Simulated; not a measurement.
Is this HoSb structure a true minimum?

The cell was reached from a generator's guess, though it ends in a space group that the part of the Crystallography Open Database at hand lists for this formula.

The calculation used an electronic-structure code, DFT PBE, scalar-relativistic, plane waves, PAW, and for the lanthanide a 4f-in-core norm-conserving potential. Cutoff 690 eV; k points 12×12×12 on the computed 2-atom cell (Γ-centred); Gaussian smearing, width 0.10 eV; no spin polarisation.

The cell below (2 atoms, space group Fm-3m (No. 225)) is relaxed within its symmetry.

```
Ho Sb
1.0
     0.00000    3.08200    3.08200
     3.08200    0.00000    3.08200
     3.08200    3.08200    0.00000
Ho Sb
1 1
Direct
  0.50000 0.50000 0.50000
  0.00000 0.00000 0.00000
```

For the test a repeat of it with 8 atoms (edges 4.36, 7.55, 7.55 Å) was strained at random (σ = 1.5 % a component), the atoms were moved at random (σ = 0.05 Å), and all was relaxed again on a coarse 6×4×4 mesh (in the run’s order of axes) with 0.20 eV smearing, with no symmetry imposed.

These runs have no spin–orbit coupling, which can matter for Sb.

Q: Does it come back?

A: It returns, within 1 meV/atom of the unmoved cell on that mesh and with the same symmetry when read at 0.1 Å (R-3m at 0.01 Å, so small strains and shifts remain). No instability shows in this cell; modes of other wave vectors, which need another repeat, aren't tested.

The lanthanide is trivalent by construction, without f bands, f moments or other valences.

Wall time of the runs, where recorded: PBE single point (8 atoms), 20 s; PBE cell relaxation (2 runs, 2 to 8 atoms), 12 s to 4.9 min each. They ran on one thread of AMD EPYC 9R45 (Zen 5). Launch command: `dft run input.yaml --threads 1 --pin off --max-ram 2816MiB --backend cpu --events-out ev --progress --plain --runs-dir out`. This isn't a like-for-like benchmark. The hosts were shared, so the times are rough. The program was a development build.
